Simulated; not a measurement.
**Kick test of a cell of BeH₂**

It was reached by relaxing an invented guess, and it needn't be the stable form of this composition.

The calculation used DFT PBE, scalar-relativistic, plane waves, PAW. Settings: cutoff 420 eV, Γ-centred mesh 12×12×12 on the computed 3-atom cell, Gaussian smearing of 0.01 eV; no spin polarisation.

The cell below (3 atoms, space group R-3m (No. 166)) is relaxed within its symmetry.

```yaml
crystal:
  lattice:
    - [1.77830, 1.02670, 1.71326]
    - [-1.77830, 1.02670, 1.71326]
    - [0.00000, -2.05340, 1.71326]
  atoms:
    - { symbol: Be, position: [0.00000, 0.00000, 0.00000] }
    - { symbol: H, position: [0.72754, 0.72754, 0.72754] }
    - { symbol: H, position: [0.27246, 0.27246, 0.27246] }
```

For the test a repeat of it with 6 atoms (edges 2.67, 2.67, 5.35 Å) was strained at random (σ = 1.5 % a component), the atoms were moved at random (σ = 0.15 Å), and all was relaxed again on a coarse 8×8×4 mesh (in the run’s order of axes) with 0.20 eV smearing, with no symmetry imposed.

No dispersion correction is applied, so the spacing and binding between layers, chains or molecules are poorly described.

Question: What happens?

Answer: It doesn't return. The energy falls by 388 meV/atom on that mesh, the volume changes by 47.6 %, and the end has space group P1 (No. 1) at a loose tolerance. Relaxed again on a 10×6×4 mesh with 0.02 eV smearing, the new structure lies 387 meV/atom below the first (mesh in the axes of the run's cell; the cell below is made exact in the group named). Space group P1 (No. 1), triclinic, a = 2.417 Å, b = 3.921 Å, c = 6.040 Å, α = 92.3°, β = 99.9°, γ = 90.0°. Be on its first site has 4 H at 1.42–1.47 Å; Be on its second site is surrounded by 4 H at 1.42–1.47 Å; H on its first site is surrounded by 2 Be at 1.42–1.44 Å; around H on its second site lie 2 Be at 1.47 Å; 2 more sites not described.

```
Be H
1.0
     2.41750    0.00000    0.00000
    -0.00036    3.92140    0.00000
    -1.04006   -0.24615    5.94434
Be H
2 4
Direct
  0.05342 0.82817 0.37360
  0.94667 0.31274 0.12643
  0.04246 0.19203 0.34901
  0.39036 0.22791 0.99560
  0.95740 0.67964 0.15101
  0.60969 0.75951 0.50435
```

Wall-clock times, where recorded: PBE single point (6 atoms), 3.3 s; PBE cell relaxation (3 runs, 3 to 6 atoms), 25 s to 5.4 min each. They ran on one thread of Intel Xeon at 2.5 GHz (Skylake/Cascade Lake). Launch command: `dft run input.yaml --threads 1 --pin off --max-ram 2560MiB --backend cpu --events-out ev --progress --plain --runs-dir out`. Each time covers all that its run computed. The hosts were shared, so the times are rough. The program was a development build.
